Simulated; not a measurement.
All numbers below come from DFT PBE, scalar-relativistic, plane waves, PAW. Each cell gets a short relaxation within its symmetry: 420 eV, a coarse mesh through Γ, smearing of 0.2 eV, at most 16 steps to 0.08 eV/Å and 0.8 GPa. No spin polarisation. Energies are free energies per atom, good to about 0.1 eV/atom between metallic cells, end volumes are rough, and groups of ends are read at 0.1 Å.

The elements of RbAg4 can share one set of fixed sites in Pm-3m (No. 221) in more than one way. Two unrelaxed cells with guessed sizes:

First order: Rb on 1a; Ag on 3d and 1b.

Space group Pm-3m (No. 221). a = 5.349 Å, b = 5.349 Å, c = 5.349 Å, α = 90.00°, β = 90.00°, γ = 90.00°
| atom | site | symmetry | x | y | z |
| --- | --- | --- | --- | --- | --- |
| Rb | 1a | m-3m | 0.0000 | 0.0000 | 0.0000 |
| Ag | 3d | 4/mm.m | 0.5000 | 0.0000 | 0.0000 |
| Ag | 1b | m-3m | 0.5000 | 0.5000 | 0.5000 |

Second order: Rb on 1b; Ag on 3d and 1a.

Space group Pm-3m (No. 221). a = 5.064 Å, b = 5.064 Å, c = 5.064 Å, α = 90.00°, β = 90.00°, γ = 90.00°
```csv
atom,site,symmetry,x,y,z
Rb,1b,m-3m,0.5000,0.5000,0.5000
Ag,3d,4/mm.m,0.5000,0.0000,0.0000
Ag,1a,m-3m,0.0000,0.0000,0.0000
```

Task: Which order of the elements ends lower, and by how much?

Result: The second ends lower, by about 1.06 eV/atom. Both keep their space group. The first ends at 38.5 Å³/atom with a = 5.775 Å. Rb has 6 Ag at 2.89 Å; around Ag on a site of symmetry 4/mmm lie 2 Rb at 2.89 Å and 12 Ag at 4.08 Å; around Ag on a site of symmetry m-3m lie 12 Ag at 4.08 Å (long against the sum of covalent radii). The second ends at 29.6 Å³/atom with a = 5.288 Å. Around Rb lie 12 Ag at 3.74 Å; around Ag on a site of symmetry 4/mmm lie 2 Ag at 2.64 Å, 4 Rb at 3.74 Å and 8 Ag at 3.74 Å; around Ag on a site of symmetry m-3m lie 6 Ag at 2.64 Å. The lowest end of the whole screen lies 0.23 eV/atom under the better of the two.

Both are trial structures, held by their symmetry.

Cost: of two of the runs behind this (PBE cell relaxation; inputs of 5 atoms), the shorter needed 6.7 s of wall time and the longer 11 s, on one thread of Intel Xeon Platinum 8259CL (Skylake/Cascade Lake). Launch command: `dft run input.yaml --threads 1 --pin off --max-ram 2560MiB --backend cpu --events-out ev --progress --plain --runs-dir out`. The hosts were shared, and the program was a development build.
